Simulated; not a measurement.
Method: DFT PBE, scalar-relativistic, plane waves, PAW. Settings: cutoff 420 eV, Γ-centred meshes spaced at most about 0.3 Å⁻¹, and about 0.25 Å⁻¹ or finer for metals (2π included), Gaussian smearing. Collinear spin in cells that started with moments and kept them past the coarse steps, no spin elsewhere.

All energies are static (0 K, no zero-point motion).

Two forms of MnSi4 were relaxed alike.

A. (site moments Mn 2.5 μB)

Space group P6/mmm (No. 191). a = 2.626 Å, b = 2.626 Å, c = 12.413 Å, α = 90.00°, β = 90.00°, γ = 120.00°
```
atom  site  symmetry       x       y       z
  Mn    1a     6/mmm  0.0000  0.0000  0.0000
  Si    2e       6mm  0.0000  0.0000  0.4000
  Si    2e       6mm  0.0000  0.0000  0.8043
```

B. (site moments Mn 0.8 μB)

Space group I4/mmm (No. 139). a = 4.585 Å, b = 4.585 Å, c = 7.343 Å, α = 90.00°, β = 90.00°, γ = 90.00°
| atom | site | symmetry | x | y | z |
| --- | --- | --- | --- | --- | --- |
| Mn | 2a | 4/mmm | 0.0000 | 0.0000 | 0.0000 |
| Si | 4e | 4mm | 0.5000 | 0.5000 | 0.1905 |
| Si | 4c | mmm. | 0.0000 | 0.5000 | 0.0000 |

Question: Which is lower in energy, and by how much?

Answer: They are level within the accuracy (5 meV/atom apart, with A the lower in these runs). A has space group P6/mmm (No. 191), 14.8 Å³/atom and no gap on its mesh; B has space group I4/mmm (No. 139), 15.4 Å³/atom and no gap. Counting Si atoms around Mn (those within 1.25 times the shortest such distance or 1.15 times the sum of covalent radii), A has Mn 2 and B has Mn 6. A holds Si–Si nets (shortest 2.48 Å); in B the shortest Si–Si distance is 2.69 Å, near bonding range too. Even the lower one lies +0.46 eV/atom against the reference forms of the elements (uncorrected), so neither is stable at this level. In A, around Mn lie 2 Si at 2.43 Å and 6 Mn at 2.63 Å; Si on its first site has 8 Si at 2.48–2.63 Å; Si on its second site has 1 Mn at 2.43 Å and 7 Si at 2.54–2.63 Å. In B, around Mn lie 6 Si at 2.27–2.29 Å; around Si on a site of symmetry 4mm lie 1 Mn at 2.27 Å and 5 Si at 2.69–2.80 Å; around Si on a site of symmetry mmm lie 2 Mn at 2.29 Å and 4 Si at 2.69 Å. Both come from invented guesses. A third cell relaxed alike, in Im-3m, lies 0.35 eV/atom below the lower of the two.

For metals, differences of a few meV/atom aren't resolved. Another magnetic order may lie lower. Cells relaxed within their symmetry can be saddle points.

The near-degeneracy of A and B hides quite different bonding. In A, Mn forms close-packed layers within a simple hexagonal stack, a packing silicon itself adopts only under pressure. With just two Si at 2.43 Å, its d states probably stay narrow enough to carry 2.5 μB. In B, six Si at 2.27–2.29 Å allow stronger Mn d–Si p mixing, which broadens the d bands and plausibly explains the drop to 0.8 μB. B thus seems to gain Mn–Si bonding but pays in the silicon framework, where contacts of 2.69–2.80 Å are weak. A keeps closer Si–Si contacts, though these too are longer than in diamond-type silicon. Such a trade-off would account for the similar energies.

Neither form is a candidate ground state, since the Im-3m cell lies well below both, yet even that cell remains above the elements. This fits the known chemistry of the system, in which manganese silicides are much poorer in silicon and excess silicon separates as the element.

Run times: 3 of the runs behind this (PBE cell relaxation; inputs of 5 atoms) needed 99 s to 7.6 min of wall time each, on one thread of AMD EPYC 7571. Launch command: `dft run input.yaml --threads 1 --pin off --max-ram 2560MiB --backend cpu --events-out ev --progress --plain --runs-dir out`. The hosts were shared with other jobs. The program was a development build.
